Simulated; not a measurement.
Method: PBE, no spin polarisation; PAW, plane waves to 420 eV, 9×9×9 Γ-centred mesh, fermi-dirac occupations (width 0.0293 eV), atoms fixed.

Computed maps in the lattice plane spanned by b (left to right, 3.83 Å, 12 points from zero) and c (bottom to top, 3.83 Å, 12 points from zero), 90° apart, at height 0.000 along a. The fields are smooth PAW ones with compensation charges, not the true ones near nuclei.

Valence density. Digits on a logarithmic scale: 0 up to 0.03 e/Å³, each further digit a factor of 1.6, 9 from 1.3 e/Å³ up:
```
999755555799
998655555689
776667876667
555689998655
455799999755
455899999855
455799999755
555689998655
776667876667
998655555689
999755555799
999754445799
```

ELF. Ten even steps from '0' (0.09) to '9' (0.77):
```
699112221199
994122222149
211222322211
012247874221
222279997222
222389998322
222279997222
012247874221
211222322211
994122222149
699112221199
069202220296
```

Problem. The cell is NbRh$_{3}$. Which atoms lie within 0.2 Å of this plane, and where (fractions of b and c)?

Solution. Nb at (0.00, 0.00), Rh at (0.50, 0.50). The whole cell:
```
Nb Rh
1.0
     3.83187    0.00000    0.00000
     0.00000    3.83187    0.00000
     0.00000    0.00000    3.83187
Nb Rh
1 3
Direct
  0.00000 0.00000 0.00000
  0.00000 0.50000 0.50000
  0.50000 0.00000 0.50000
  0.50000 0.50000 0.00000
```

Origin: a known structure type with other elements, at an estimated volume, so it need not be a known compound.

Time and hardware: the run behind this (4 atoms in its input) took 23 s (wall time) on one thread (processor not recorded). The program was a development build.
